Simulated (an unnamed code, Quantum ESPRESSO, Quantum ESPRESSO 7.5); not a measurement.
**Ca(111), 5 layers, one monolayer of S on hcp sites: vacuum level and surface dipole**

How much energy does it take to lift an electron out of Ca(111), 5 layers, one monolayer of S on hcp sites, and how far do the settings matter?

Calculated with Quantum ESPRESSO 7.5; plane-wave DFT, PBE, GBRV ultrasoft pseudopotentials (geometry and cross-check by the unnamed code with PAW datasets; geometry under PBE).

## (1) Set-up

The cell holds 6 atoms: 5 Ca and 1 S. Cell: a = 3.946 Å, b = 3.946 Å, c = 31.886 Å, α = 90.0°, β = 90.0°, γ = 60.0°. It derives from Ca. Vacuum lies along c.

## (2) Geometry from the unnamed code

A relaxation in the unnamed code fixes the structure of this slab for the runs on it.

File input.yaml:

```yaml
crystal:
  lattice:
    - [3.945655839, 0.0, 0.0]
    - [1.9728279195, 3.4170381912, 0.0]
    - [0.0, 0.0, 31.8864580083]
  atoms:
    - { symbol: Ca, position: [0.6666666667, 0.6666666667, 0.2602985881] }
    - { symbol: Ca, position: [0.0, 0.0, 0.3613325287] }
    - { symbol: Ca, position: [0.3333333333, 0.3333333333, 0.4623664692] }
    - { symbol: Ca, position: [0.6666666667, 0.6666666667, 0.5634004097] }
    - { symbol: Ca, position: [0.0, 0.0, 0.6644343502] }
    - { symbol: S, position: [0.6666666667, 0.6666666667, 0.7160300826] }
kpoints:
  mp_grid: { grid: [6, 6, 1] }
hamiltonian:
  xc: pbe
scf:
  occupations: { method: fermi_dirac, width: 0.1 }
  convergence: { dr2_threshold: 1.0e-08 }
efield:
  axis: 3
  dipole_correction: true
  ramp_position: 0.97
  ramp_width: 0.04
relax:
  f_tol: 0.01
  constraints: [{ sites: [0, 1, 2] }]
output:
  write_potential: true
  write_density: true
  volumetric_format: npy
```

The run is started by

```bash
$ dft run input.yaml --threads 4 --pin off --max-ram 8192MiB --backend cpu --events-out ev --progress --plain --runs-dir out
```

Numbers of over 12 decimals in the logs are rounded to 6 here.

The log of the run:

```text
Engine: dft, x86_64-unknown-linux-gnu
Pseudopotentials: kind: paw
Pseudopotential: Ca, paw, valence charge 10, recommended cutoff 420 eV (normal), Ca.paw
Pseudopotential: S, paw, valence charge 6, recommended cutoff 420 eV (normal), S.paw
Functional definition: PBE
  parameter kappa = 0.804
  parameter beta = 0.066725
  exchange = pbe_x(kappa = kappa, mu = beta*pi^2/3)
  correlation = pbe_c(beta = beta)
Crystal: 6 atoms, lattice volume = 429.908 Å³
Basis set: ecut = 420 eV, 8519 PW (Γ), exchange–correlation on 54×54×432 points (8 copies of the dense FFT grid, shifted against one another)
Bands: 34, of which v1, the nominal top of the filled ones, is band 28 counted from 1 (27 counted from 0)
Symmetry: 6 space group operations
Space group: P3m1 (ITA 156), of the structure as read, at distance tolerance 7.5e-5 Å
k-points: 7 of 36 (time reversal used)
Non-local potential: Ca, projectors of the file, l = 0: 3, l = 1: 2, l = 2: 2
Non-local potential: S, projectors of the file, l = 0: 2, l = 1: 2, l = 2: 2
PAW form: soft (Blöchl's): semilocal exchange-correlation on the pseudo side does not see the compensation charge
PAW one-centre angular grid: Ca, 110 points (default); XC on 64 Gauss nodes
PAW one-centre angular grid: S, 110 points (default); XC on 64 Gauss nodes
Initial density: superposition of atomic densities (neutral atoms: chi_scale 0, normalization atom), corrected by the library's trained network
Initial wavefunctions: pseudopotential atomic-orbital guess
Functional: x = pbe(κ = 0.804, μ = 0.219515), c = pbe(β = 0.066725)
SCF iter   1: F=—  HF=-9987.462388 eV  |F-HF|=—  |Δ(HF+E_count)|=         —  Δρ=4.61e-3  dr2=3.04e0  ethr=1.77e-3  p=-0.319 e·Å  D=-1.34e-1 V/Å  ΔV_dip=4.28 eV  dr2_dipole=1.33e-1  V_vac-E_F(+/−)=7.10/2.82 eV  ⟨swp⟩=14.4  Hψ=1566  notcnv=0
efield: sawtooth ramp at fractional position 0.9700 (set: `efield.ramp_position`, or a place that a band, a saddle search or an elastic batch's reference lends), width 0.0400; the density the first Hamiltonian is built on has a dipole p = -0.319 e·Å; the dipole correction subtracts the counter field D = -1.34e-1 V/Å, which shifts the + side's vacuum level by +4.28 eV against the − side's; the planar-averaged density in the ramp window peaks in size at 4.5e-6 e/Å³
preconditioner: auto → LDOS  [metal: Δε(μ)=0.091 eV  Ē_g=1.968 eV  σ=0.100 eV  W_gap=0.22  n_scr=60 (ndim 8)  ℏωp=6.7 eV  f_vac=0.419  D(μ)=7.78/eV (n_scr^D=18)  β→1.0]
SCF iter   2: F=—  HF=-9987.405750 eV  |F-HF|=—  |Δ(HF+E_count)|=   5.66e-2  Δρ=2.75e-3  dr2=7.89e-1  ethr=1.77e-3  p=-0.312 e·Å  D=-1.31e-1 V/Å  ΔV_dip=4.19 eV  dr2_dipole=5.49e-1  V_vac-E_F(+/−)=7.15/2.96 eV  ⟨swp⟩=1.0  Hψ=294  notcnv=0
SCF iter   3: F=—  HF=-9987.398387 eV  |F-HF|=—  |Δ(HF+E_count)|=   7.36e-3  Δρ=5.77e-4  dr2=3.99e-2  ethr=1.41e-3  p=-0.306 e·Å  D=-1.29e-1 V/Å  ΔV_dip=4.11 eV  dr2_dipole=1.06e-3  V_vac-E_F(+/−)=7.10/2.98 eV  ⟨swp⟩=1.0  Hψ=238  notcnv=0
SCF iter   4: F=—  HF=-9987.397578 eV  |F-HF|=—  |Δ(HF+E_count)|=   8.08e-4  Δρ=2.34e-4  dr2=1.93e-3  ethr=7.12e-5  p=-0.305 e·Å  D=-1.28e-1 V/Å  ΔV_dip=4.09 eV  dr2_dipole=1.56e-3  V_vac-E_F(+/−)=7.09/3.00 eV  ⟨swp⟩=1.6  Hψ=245  notcnv=0
SCF iter   5: F=—  HF=-9987.397522 eV  |F-HF|=—  |Δ(HF+E_count)|=   5.62e-5  Δρ=1.07e-4  dr2=6.00e-4  ethr=3.45e-6  p=-0.305 e·Å  D=-1.28e-1 V/Å  ΔV_dip=4.09 eV  dr2_dipole=4.33e-4  V_vac-E_F(+/−)=7.09/3.00 eV  ⟨swp⟩=2.3  Hψ=331  notcnv=0
SCF iter   6: F=—  HF=-9987.397509 eV  |F-HF|=—  |Δ(HF+E_count)|=   1.34e-5  Δρ=1.88e-5  dr2=4.77e-6  ethr=1.07e-6  p=-0.304 e·Å  D=-1.28e-1 V/Å  ΔV_dip=4.08 eV  dr2_dipole=5.43e-7  V_vac-E_F(+/−)=7.09/3.01 eV  ⟨swp⟩=1.0  Hψ=238  notcnv=0
SCF iter   7: F=—  HF=-9987.397675 eV  |F-HF|=—  |Δ(HF+E_count)|=   1.66e-4  Δρ=8.25e-6  dr2=6.01e-6  ethr=8.53e-9  p=-0.304 e·Å  D=-1.28e-1 V/Å  ΔV_dip=4.08 eV  dr2_dipole=2.96e-6  V_vac-E_F(+/−)=7.09/3.01 eV  ⟨swp⟩=3.9  Hψ=489  notcnv=0
SCF iter   8: F=—  HF=-9987.397675 eV  |F-HF|=—  |Δ(HF+E_count)|=   3.04e-8  Δρ=3.13e-6  dr2=4.19e-7  ethr=8.53e-9  p=-0.304 e·Å  D=-1.28e-1 V/Å  ΔV_dip=4.08 eV  dr2_dipole=2.39e-7  V_vac-E_F(+/−)=7.09/3.01 eV  ⟨swp⟩=1.0  Hψ=238  notcnv=0
SCF iter   9: F=—  HF=-9987.397675 eV  |F-HF|=—  |Δ(HF+E_count)|=  2.24e-10  Δρ=9.75e-7  dr2=4.12e-8  ethr=7.48e-10  p=-0.304 e·Å  D=-1.28e-1 V/Å  ΔV_dip=4.08 eV  dr2_dipole=3.74e-8  V_vac-E_F(+/−)=7.09/3.01 eV  ⟨swp⟩=1.7  Hψ=290  notcnv=0
SCF iter  10: F=—  HF=-9987.397675 eV  |F-HF|=—  |Δ(HF+E_count)|=   3.57e-9  Δρ=4.38e-7  dr2=1.23e-8  ethr=1.79e-11  p=-0.304 e·Å  D=-1.28e-1 V/Å  ΔV_dip=4.08 eV  dr2_dipole=7.94e-9  V_vac-E_F(+/−)=7.09/3.01 eV  ⟨swp⟩=10.6  Hψ=1647  notcnv=0
SCF iter  11: F=-9987.397675 eV  HF=-9987.397675 eV  |F-HF|=2.73e-11  |Δ(HF+E_count)|=   1.78e-9  Δρ=1.24e-7  dr2=1.78e-10  ethr=1.79e-11  p=-0.304 e·Å  D=-1.28e-1 V/Å  ΔV_dip=4.08 eV  dr2_dipole=2.65e-11  V_vac-E_F(+/−)=7.09/3.01 eV  ⟨swp⟩=8.4  Hψ=1405  notcnv=0
SCF 1 converged in 11 iterations: F = -9987.397675 eV  dr2 = 1.78e-10
  greatest PAW one-centre occupation: 0.996 electrons in one spin orbital (limit 2), on the Ca atom at site 0 (counted from 0), in its partial waves of l = 0
relax step   1: F+E_penalty+E_count = -9987.39767459 eV  Δ(F+E_penalty+E_count) = +0.000e0 eV  max|allowed force component| = 1.962e0 eV/Å  Δτ_max = 0.0000 Å  (11 SCF iters, accepted)
Initial density: handed on by an earlier stage of this run
Initial wavefunctions: those handed on with the density
iter 1 solved again at ethr=1.94e-3 eV; its pass at ethr=3.10e-3 eV (dr2=1.09e0 eV) is discarded
SCF iter   1: F=—  HF=-9988.093460 eV  |F-HF|=—  |Δ(HF+E_count)|=         —  Δρ=5.97e-3  dr2=1.11e0  ethr=1.94e-3  p=-0.304 e·Å  D=-1.28e-1 V/Å  ΔV_dip=4.08 eV  dr2_dipole=2.34e-1  V_vac-E_F(+/−)=7.10/3.02 eV  ⟨swp⟩=1.0  Hψ=938  notcnv=0
efield: sawtooth ramp at fractional position 0.9700 (set: `efield.ramp_position`, or a place that a band, a saddle search or an elastic batch's reference lends), width 0.0400; the density the first Hamiltonian is built on has a dipole p = -0.304 e·Å; the dipole correction subtracts the counter field D = -1.28e-1 V/Å, which shifts the + side's vacuum level by +4.08 eV against the − side's; the planar-averaged density in the ramp window peaks in size at 7.8e-7 e/Å³
preconditioner: auto → LDOS  [metal: Δε(μ)=0.081 eV  Ē_g=2.171 eV  σ=0.100 eV  W_gap=0.20  n_scr=60 (ndim 8)  ℏωp=6.7 eV  f_vac=0.424  D(μ)=6.27/eV (n_scr^D=16)  β→1.0]
[...]
SCF iter   7: F=—  HF=-9988.008040 eV  |F-HF|=—  |Δ(HF+E_count)|=   1.44e-5  Δρ=6.61e-6  dr2=5.56e-7  ethr=5.35e-8  p=-0.281 e·Å  D=-1.18e-1 V/Å  ΔV_dip=3.77 eV  dr2_dipole=9.51e-8  V_vac-E_F(+/−)=6.78/3.01 eV  ⟨swp⟩=2.0  Hψ=401  notcnv=0
SCF iter   8: F=—  HF=-9988.008253 eV  |F-HF|=—  |Δ(HF+E_count)|=   2.13e-4  Δρ=2.58e-6  dr2=6.64e-8  ethr=9.93e-10  p=-0.281 e·Å  D=-1.18e-1 V/Å  ΔV_dip=3.77 eV  dr2_dipole=7.82e-9  V_vac-E_F(+/−)=6.78/3.01 eV  ⟨swp⟩=2.7  Hψ=362  notcnv=0
SCF iter   9: F=-9988.008253 eV  HF=-9988.008253 eV  |F-HF|=2.79e-9  |Δ(HF+E_count)|=   8.24e-9  Δρ=5.42e-7  dr2=4.64e-9  ethr=1.79e-11  p=-0.281 e·Å  D=-1.18e-1 V/Å  ΔV_dip=3.77 eV  dr2_dipole=1.38e-9  V_vac-E_F(+/−)=6.78/3.01 eV  ⟨swp⟩=10.7  Hψ=1725  notcnv=0
SCF 3 converged in 9 iterations: F = -9988.008253 eV  dr2 = 4.64e-9
relax step   3: F+E_penalty+E_count = -9988.00825297 eV  Δ(F+E_penalty+E_count) = -8.269e-2 eV  max|allowed force component| = 2.449e-1 eV/Å  Δτ_max = 0.1938 Å  (9 SCF iters, accepted)
[...]
relax step   4: F+E_penalty+E_count = -9988.01589979 eV  Δ(F+E_penalty+E_count) = -7.647e-3 eV  max|allowed force component| = 5.948e-2 eV/Å  Δτ_max = 0.0702 Å  (9 SCF iters, accepted)
[...]
relax step   5: F+E_penalty+E_count = -9988.01898839 eV  Δ(F+E_penalty+E_count) = -3.089e-3 eV  max|allowed force component| = 2.883e-2 eV/Å  Δτ_max = 0.0736 Å  (9 SCF iters, accepted)
[...]
relax step   6: F+E_penalty+E_count = -9988.02092935 eV  Δ(F+E_penalty+E_count) = -1.941e-3 eV  max|allowed force component| = 1.868e-2 eV/Å  Δτ_max = 0.1971 Å  (9 SCF iters, accepted)
SCF iter   1: F=—  HF=-9988.024570 eV  |F-HF|=—  |Δ(HF+E_count)|=         —  Δρ=1.36e-3  dr2=1.18e-1  ethr=1.32e-3  p=-0.277 e·Å  D=-1.17e-1 V/Å  ΔV_dip=3.72 eV  dr2_dipole=2.34e-2  V_vac-E_F(+/−)=6.71/2.99 eV  ⟨swp⟩=3.1  Hψ=459  notcnv=0
efield: sawtooth ramp at fractional position 0.9700 (set: `efield.ramp_position`, or a place that a band, a saddle search or an elastic batch's reference lends), width 0.0400; the density the first Hamiltonian is built on has a dipole p = -0.277 e·Å; the dipole correction subtracts the counter field D = -1.17e-1 V/Å, which shifts the + side's vacuum level by +3.72 eV against the − side's; the planar-averaged density in the ramp window peaks in size at 9.2e-7 e/Å³
preconditioner: auto → LDOS  [metal: Δε(μ)=0.076 eV  Ē_g=2.023 eV  σ=0.100 eV  W_gap=0.19  n_scr=60 (ndim 8)  ℏωp=6.7 eV  f_vac=0.438  D(μ)=6.36/eV (n_scr^D=16)  β→1.0]
SCF iter   2: F=—  HF=-9988.031260 eV  |F-HF|=—  |Δ(HF+E_count)|=   6.69e-3  Δρ=1.66e-3  dr2=1.13e-1  ethr=2.11e-4  p=-0.289 e·Å  D=-1.22e-1 V/Å  ΔV_dip=3.88 eV  dr2_dipole=2.01e-3  V_vac-E_F(+/−)=6.90/3.01 eV  ⟨swp⟩=2.1  Hψ=364  notcnv=0
SCF iter   3: F=—  HF=-9988.021589 eV  |F-HF|=—  |Δ(HF+E_count)|=   9.67e-3  Δρ=3.79e-4  dr2=1.16e-2  ethr=2.01e-4  p=-0.280 e·Å  D=-1.18e-1 V/Å  ΔV_dip=3.76 eV  dr2_dipole=1.88e-3  V_vac-E_F(+/−)=6.77/3.01 eV  ⟨swp⟩=2.0  Hψ=269  notcnv=0
SCF iter   4: F=—  HF=-9988.021107 eV  |F-HF|=—  |Δ(HF+E_count)|=   4.82e-4  Δρ=8.69e-5  dr2=8.00e-4  ethr=2.07e-5  p=-0.278 e·Å  D=-1.17e-1 V/Å  ΔV_dip=3.73 eV  dr2_dipole=3.46e-4  V_vac-E_F(+/−)=6.73/3.01 eV  ⟨swp⟩=2.0  Hψ=257  notcnv=0
SCF iter   5: F=—  HF=-9988.021110 eV  |F-HF|=—  |Δ(HF+E_count)|=   3.00e-6  Δρ=6.17e-5  dr2=2.95e-5  ethr=1.43e-6  p=-0.277 e·Å  D=-1.17e-1 V/Å  ΔV_dip=3.72 eV  dr2_dipole=4.23e-6  V_vac-E_F(+/−)=6.72/3.01 eV  ⟨swp⟩=2.0  Hψ=270  notcnv=0
SCF iter   6: F=—  HF=-9988.021072 eV  |F-HF|=—  |Δ(HF+E_count)|=   3.80e-5  Δρ=1.00e-5  dr2=2.27e-6  ethr=5.26e-8  p=-0.277 e·Å  D=-1.17e-1 V/Å  ΔV_dip=3.72 eV  dr2_dipole=1.49e-8  V_vac-E_F(+/−)=6.73/3.01 eV  ⟨swp⟩=2.4  Hψ=327  notcnv=0
SCF iter   7: F=—  HF=-9988.021280 eV  |F-HF|=—  |Δ(HF+E_count)|=   2.08e-4  Δρ=3.83e-6  dr2=1.36e-7  ethr=4.05e-9  p=-0.277 e·Å  D=-1.17e-1 V/Å  ΔV_dip=3.72 eV  dr2_dipole=3.60e-9  V_vac-E_F(+/−)=6.73/3.01 eV  ⟨swp⟩=2.3  Hψ=324  notcnv=0
SCF iter   8: F=—  HF=-9988.021280 eV  |F-HF|=—  |Δ(HF+E_count)|=   3.37e-8  Δρ=1.59e-6  dr2=2.27e-8  ethr=2.43e-10  p=-0.277 e·Å  D=-1.17e-1 V/Å  ΔV_dip=3.72 eV  dr2_dipole=1.15e-9  V_vac-E_F(+/−)=6.73/3.01 eV  ⟨swp⟩=2.6  Hψ=421  notcnv=0
SCF iter   9: F=-9988.021280 eV  HF=-9988.021280 eV  |F-HF|=3.27e-10  |Δ(HF+E_count)|=  8.49e-10  Δρ=5.50e-7  dr2=3.29e-9  ethr=1.79e-11  p=-0.277 e·Å  D=-1.17e-1 V/Å  ΔV_dip=3.72 eV  dr2_dipole=3.33e-10  V_vac-E_F(+/−)=6.73/3.01 eV  ⟨swp⟩=10.0  Hψ=1643  notcnv=0
SCF 7 converged in 9 iterations: F = -9988.021280 eV  dr2 = 3.29e-9
relax step   7: F+E_penalty+E_count = -9988.02128033 eV  Δ(F+E_penalty+E_count) = -3.510e-4 eV  max|allowed force component| = 9.161e-3 eV/Å  Δτ_max = 0.0435 Å  (9 SCF iters, accepted)
NSCF: frozen V_eff on 7 k-points
the band table was solved once a step of the walk had ended and its energy, with any forces and stress, was formed, with the checks that follow a solve (1262 applications of the Hamiltonian). They found nothing against the state; the energy, forces and stress were not computed again (output.eigenvalues in the input reference)
SCF converged after 9 iterations
Free energy (F): -9988.021280 eV
Harris-Foulkes:  -9988.021280 eV  (|F-HF|=3.27e-10)
Internal energy: -9987.811463 eV  (E = F + TS)
E sigma→0 (E₀):  -9987.916372 eV
Entropy (-TS):   -0.209817 eV (-34.970 meV/atom)
Fermi energy:    0.216503 eV
Dipole field:    D = -0.116717 V/Å  (p = -0.277299 e·Å, saw-weighted, corrected)
Work function:   Φ+ = 6.7278 eV   Φ− = 3.0061 eV
Levels:          The Fermi level and band energies are counted from a zero that moves with the ramp; work functions are not
--- Per-component energies (eV) ---
  E_band       = -1120.454697
  E_kinetic    = 1490.397160
  E_local      = -29144.642932  (includes V_loc(G=0)·N_el)
  E_nonlocal   = 347.483029
  E_hartree    = 13725.775464
  E_xc         = -778.644702
  E_vxc        = -937.018457  (∫ρ·V_xc dr)
  E_paw        = -4891.869652  (= ΣΔE_a)
  E_vpaw       = -327.607020  (= ΣTr[D̂ρ^β])
  E_aug_tail   = -0.000029  (compensation charges beyond the density's cutoff)
  E_efield     = 0.016183  (sawtooth field / dipole correction)
  E_vefield    = -0.614386  (∫n·V_field dr)
  E_ewald      = 9263.674017
  E_smearing   = -0.209817  (= −TS)
  E_closure    = -0.000000  (closes the sum)
  Σ components = -9988.021280   (vs F -9988.021280, Δ=0.00e0)
--- Forces (eV/Å), atoms counted from 1 ---
  atom   1  Ca    -0.00000000     0.00000000     0.08306573
  atom   2  Ca     0.00000000     0.00000000    -0.03414715
  atom   3  Ca    -0.00000000    -0.00000000    -0.04275697
  atom   4  Ca     0.00000000    -0.00000000    -0.00916079
  atom   5  Ca    -0.00000000    -0.00000000     0.00436955
  atom   6  S      0.00000000    -0.00000000    -0.00138537
  max |Σ_I F_I| component: 1.50e-5 eV/Å
--- Band table (eV; the first three rows and the last of 7) ---
  k-point 0: bands = [... 24 lower, -1.7029, -1.1861, -0.4771, -0.4771, 0.1513, 0.6973, 1.2252, 1.7842, ... 2 higher]
  k-point 1: bands = [... 24 lower, -1.4392, -0.9321, -0.7820, -0.4221, 0.2524, 0.8369, 1.2905, 1.7110, ... 2 higher]
  k-point 2: bands = [... 24 lower, -1.0901, -0.7500, -0.3295, -0.0923, 0.4322, 0.8172, 0.9495, 1.0154, ... 2 higher]
  k-point 6: bands = [... 24 lower, 0.0368, 0.0434, 0.0945, 0.2609, 0.2641, 0.5038, 0.7559, 0.7986, ... 2 higher]
--- Relaxed structure (7 steps of the walk, 7 accepted, 0 SCFs on fresh bases) ---
  F+E_penalty+E_count = -9988.02128033 eV   max|allowed force component| = 9.161e-3 eV/Å
  atoms:
    - { symbol: Ca, position: [0.666667, 0.666667, 0.260299] }
    - { symbol: Ca, position: [-2.15876699225489e-17, -2.1587669922548894e-17, 0.361333] }
    - { symbol: Ca, position: [0.333333, 0.333333, 0.462366] }
    - { symbol: Ca, position: [0.666667, 0.666667, 0.561644] }
    - { symbol: Ca, position: [-2.1587669922548894e-17, -2.1587669922548906e-17, 0.663486] }
    - { symbol: S, position: [0.666667, 0.666667, 0.695824] }
```

It took 23 s on 4 threads of Intel Xeon Platinum 8375C at 2.90GHz (Ice Lake), shared host; peak memory 0.74 GiB.

Relaxation path:

| step | energy less that of the first step (eV) | largest force component (eV/Å) |
| --- | --- | --- |
| 1 | 0.0000 | 1.9621 |
| 2 | -0.5279 | 0.8114 |
| 3 | -0.6106 | 0.2449 |
| 4 | -0.6182 | 0.0595 |
| 5 | -0.6213 | 0.0288 |
| 6 | -0.6233 | 0.0187 |
| 7 | -0.6236 | 0.0092 |

The atoms that moved most (Å):

| atom | dx | dy | dz | length |
| --- | --- | --- | --- | --- |
| S6 | 0.000 | 0.000 | -0.644 | 0.644 |
| Ca4 | 0.000 | 0.000 | -0.056 | 0.056 |
| Ca5 | 0.000 | 0.000 | -0.030 | 0.030 |

The relaxed structure:

```xyz
6
Lattice="3.9457 0.0000 0.0000 1.9728 3.4170 0.0000 0.0000 0.0000 31.8865" Properties=species:S:1:pos:R:3
Ca    3.9457    2.2780    8.3000
Ca    0.0000    0.0000   11.5216
Ca    1.9728    1.1390   14.7432
Ca    3.9457    2.2780   17.9088
Ca    0.0000    0.0000   21.1562
S     3.9457    2.2780   22.1874
```

The relaxation lowers the energy by 104 meV an atom. Held were the atoms numbered 1, 2 and 3; the forces quoted are those on the free ones.

This step gave:

- free energy: -9988.0213 eV
- energy at zero smearing: -9987.9164 eV
- smearing term TS: 0.2098 eV
- Fermi energy: 0.2165 eV
- symmetry operations: 6
- work function of the upper face: 6.728 eV
- work function of the lower face: 3.006 eV
- dipole along the normal: -0.2773 e·Å

[end of part 1 of 6]

[Logs are printed without paths, hosts, clocks, repeated set-up lines and the standing remarks that a program may print on its own settings, such as how far it seeks lower states.]

[Hosts, paths, dates, database ids (printed as entryN), source tags and the programs' standing remarks are cut or masked in the printed files.]

[Maps of the electrostatic potential energy from the unnamed code leave out the sawtooth potential of an applied field or a dipole correction, so their vacuum need not be flat; planar profiles and work functions include it.]
